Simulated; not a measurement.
input.yaml

```yaml
crystal:
  lattice:
    - [4.3356383655, 0.0, 0.0]
    - [-2.1678191827, 3.7547729661, 0.0]
    - [0.0, 0.0, 14.1927275774]
  atoms:
    - { symbol: Sr, position: [1.0, 1.0, 1.0] }
    - { symbol: Sr, position: [0.0, 0.0, 0.5] }
    - { symbol: Sr, position: [0.3333333333, 0.6666666667, 0.25] }
    - { symbol: Sr, position: [0.6666666667, 0.3333333333, 0.75] }
hamiltonian:
  xc: revpbe
  pseudopotentials:
    kind: paw
    paw:
      Sr: "pseudopotentials/Sr.paw"
basis:
  ecutwfc: 420
  fft_grid_basis: typed
kpoints:
  mp_grid: { grid: [11, 11, 3], shift: [0, 0, 0] }
magnetization:
  spin_polarized: false
scf:
  occupations: { method: fermi_dirac, width: 0.1 }
```

Terminal output

```
Engine: dft, aarch64-unknown-linux-gnu
Pseudopotentials: kind: paw
Pseudopotential: Sr, paw, valence charge 10, recommended cutoff 420 eV (normal) 
Functional definition: revPBE
  parameter kappa = 1.245
  parameter beta = 0.06672455060314922
  exchange = pbe_x(kappa = kappa, mu = beta*pi^2/3)
  correlation = pbe_c(beta = beta)
Crystal: 4 atoms, lattice volume = 231.048 Å³
Basis set: ecut = 420 eV, 4529 PW (Γ)
Bands: 24, of which v1, the nominal top of the filled ones, is band 20 counted from 1 (19 counted from 0)
Symmetry: 24 space group operations
Space group: P63/mmc (ITA 194), of the structure as read, at distance tolerance 6.1e-5 Å
k-points: 32 of 363
Non-local potential: Sr, projectors of the file, l = 0: 3, l = 1: 2, l = 2: 2
PAW form: soft (Blöchl's): semilocal exchange-correlation on the pseudo side does not see the compensation charge
PAW frozen core: Sr, regenerated for the run's functional, and the local potential with it (the file was generated under x = pbe(κ = 0.804, μ = 0.2195149727645171), c = pbe(β = 0.06672455060314922))
PAW one-centre angular grid: Sr, 110 points (default); XC on 64 Gauss nodes
Initial density: superposition of atomic densities (neutral atoms: chi_scale 0, normalization atom), corrected by the library's trained network
Initial wavefunctions: pseudopotential atomic-orbital guess
Functional: x = revpbe(κ = 1.245, μ = 0.2195149727645171), c = pbe(β = 0.06672455060314922)
SCF iter   1: F=—  HF=-14196.371237 eV  |F-HF|=—  |Δ(HF+E_count)|=         —  Δρ=1.53e-3  dr2=8.91e-3  ethr=1.77e-3  ⟨swp⟩=10.4  Hψ=9313  notcnv=0
automatic band count: the SCF goes on with 28 bands, as 24 were too few: the levels above may hold too much charge
SCF iter   2: F=—  HF=-14196.374168 eV  |F-HF|=—  |Δ(HF+E_count)|=   2.93e-3  Δρ=1.12e-3  dr2=5.10e-3  ethr=2.23e-5  ⟨swp⟩=2.9  Hψ=1686  notcnv=0
SCF iter   3: F=—  HF=-14196.374782 eV  |F-HF|=—  |Δ(HF+E_count)|=   6.14e-4  Δρ=3.26e-4  dr2=5.37e-4  ethr=1.27e-5  ⟨swp⟩=1.1  Hψ=898  notcnv=0
SCF iter   4: F=—  HF=-14196.374693 eV  |F-HF|=—  |Δ(HF+E_count)|=   8.90e-5  Δρ=2.07e-4  dr2=5.07e-5  ethr=1.34e-6  ⟨swp⟩=1.2  Hψ=903  notcnv=0
SCF iter   5: F=—  HF=-14196.374975 eV  |F-HF|=—  |Δ(HF+E_count)|=   2.83e-4  Δρ=2.08e-5  dr2=1.06e-6  ethr=1.27e-7  ⟨swp⟩=2.2  Hψ=1134  notcnv=0
SCF iter   6: F=—  HF=-14196.374975 eV  |F-HF|=—  |Δ(HF+E_count)|=   1.67e-8  Δρ=1.44e-5  dr2=2.44e-7  ethr=2.65e-9  ⟨swp⟩=2.7  Hψ=1639  notcnv=0
SCF iter   7: F=-14196.374975 eV  HF=-14196.374975 eV  |F-HF|=4.52e-9  |Δ(HF+E_count)|=   5.40e-8  Δρ=3.32e-6  dr2=2.13e-8  ethr=2.50e-10  ⟨swp⟩=3.0  Hψ=1759  notcnv=0
SCF 1 converged in 7 iterations: F = -14196.374975 eV  dr2 = 2.13e-8
SCF converged after 7 iterations
Free energy (F): -14196.374975 eV
Harris-Foulkes:  -14196.374975 eV  (|F-HF|=4.52e-9)
Internal energy: -14196.193479 eV  (E = F + TS)
E sigma→0 (E₀):  -14196.284227 eV
Entropy (-TS):   -0.181497 eV (-45.374 meV/atom)
Fermi energy:    4.793408 eV
--- Per-component energies (eV) ---
  E_band       = -559.173826
  E_kinetic    = 965.062536
  E_local      = -3134.844769  (includes V_loc(G=0)·N_el)
  E_nonlocal   = 808.144174
  E_hartree    = 799.849893
  E_xc         = -686.152462
  E_vxc        = -636.531860  (∫ρ·V_xc dr)
  E_paw        = -10796.277615  (= ΣΔE_a)
  E_vpaw       = -160.706938  (= ΣTr[D̂ρ^β])
  E_aug_tail   = -0.000004  (compensation charges beyond the density's cutoff)
  E_ewald      = -2151.783288
  E_core_change = -0.191944  (= ΣΔE_core)
  E_smearing   = -0.181497  (= −TS)
  E_closure    = -0.000000  (closes the sum)
  Σ components = -14196.374975   (vs F -14196.374975, Δ=0.00e0)
```

Time and hardware: the run behind this (4 atoms in its input) took 5.2 s of wall time on 2 threads of Arm Neoverse V1. The host was shared, and the program was a development build.
